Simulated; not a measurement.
The elements of this relaxed trial crystal are hidden behind letters.

```
lattice vectors (Å)
   1.7744    1.0245    6.3920
  -1.7744    1.0245    6.3920
   0.0000   -2.0489    6.3920
fractional positions
X 0.6316 0.6316 0.6316
X 0.1294 0.1294 0.1294
Z 0.9734 0.9734 0.9734
Z 0.7478 0.7478 0.7478
Z 0.5186 0.5186 0.5186
```

The calculation used DFT PBE, scalar-relativistic, plane waves, PAW. Cutoff 420 eV, Γ-centred 12×12×12 mesh (5-atom cell), Gaussian smearing of 0.02 eV, no spin polarisation.

* Space group: R3m (No. 160)
* Conventional cell: a = 3.549 Å, c = 19.176 Å
* Volume per atom: 13.94 Å³
* Density: 6.61 g/cm³
* Formation energy: −1.463 eV/atom
* Gap on the 12×12×12 mesh of the 5-atom cell: 0.48 eV

Energies are uncorrected and count from the elements' standard states at the same level.

Problem. X is a p-block element of period 5 and Z is a p-block element of period 2. Which elements are they?

Solution. X = In, Z = O, so the formula is In2O3. Density times volume gives a mean mass of 6.61 × 13.94/1.6605 = 55.5 u per atom, and this set has 55.5 u. Among the elements that the hints allow, noble gases aside, only these give it. In on its first site is surrounded by 5 O at 2.06–2.23 Å; In on its second site has 6 O at 2.25–2.31 Å; around O on its first site lie 3 In at 2.06 Å; 2 more sites not described.

Kohn–Sham gaps at this level usually fall short of measured ones. A later test with randomly moved atoms came back to the same energy, though modes that don't fit the test's cell weren't probed.

Wall-clock times with 5 atoms in the input, where recorded: PBE single point, 2.4 s; PBE cell relaxation, 37 s. They ran on one thread of Intel Xeon 6975P-C (Granite Rapids). Launch command: `dft run input.yaml --threads 1 --pin off --max-ram 3072MiB --backend cpu --events-out ev --progress --plain --runs-dir out`. The times give a sense of scale, and aren't a controlled comparison. The hosts were shared, and the program was a development build.
